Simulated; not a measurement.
## Candidate structures of YbO

Computed with DFT, PBE, all-electron LAPW, scalar-relativistic.

Each cell is taken as listed (from a database or a relaxation; residual pressures are under 0.6 GPa and forces under 0.08 eV/Å), on meshes of about 0.2 Å⁻¹ spacing; energies are extrapolated to zero smearing, with no zero-point or thermal terms. Other structures, the observed one among them, may be missing from this set and lie lower. No run is spin-polarised.

Semilocal functionals without a Hubbard term describe localised f shells poorly; where the shell is localised, the real material differs.

Spin–orbit coupling is left out, though it moves levels of the heavy atoms by tenths of an eV or more.

Problem. Order the structures by energy per atom, lowest first, and give the differences.
A.
Space group P6_3mc (No. 186). a = 3.751 Å, b = 3.751 Å, c = 5.840 Å, α = 90.00°, β = 90.00°, γ = 120.00°
```csv
atom,site,symmetry,x,y,z
Yb,2b,3m.,0.3333,0.6667,0.9943
O,2b,3m.,0.3333,0.6667,0.3817
```
(wurtzite type, relaxed by us; 11×11×6 mesh on the primitive cell, smearing 0.03 eV, P = 0.1 GPa)
B.
Space group Fm-3m (No. 225). a = 4.819 Å, b = 4.819 Å, c = 4.819 Å, α = 90.00°, β = 90.00°, γ = 90.00°
```csv
atom,site,symmetry,x,y,z
Yb,4a,m-3m,0.0000,0.0000,0.0000
O,4b,m-3m,0.5000,0.0000,0.0000
```
(rocksalt type, relaxed by us; 15×15×15 mesh on the primitive cell, smearing 0.05 eV, P = 0.0 GPa)

Solution. B (0 meV/atom), A (15 meV/atom).

Timing: of two timed runs behind this (inputs of 2 to 4 atoms), the shorter took 73 s of wall time and the longer 6.4 min, on one thread of Arm Neoverse V2 (where recorded). Launch command of the longer: `dft run input.yaml --threads 1 --pin off --max-ram 3072MiB --backend cpu --events-out ev --progress --plain --runs-dir out`. Some hosts were shared, so the times are rough. The program was a development build.
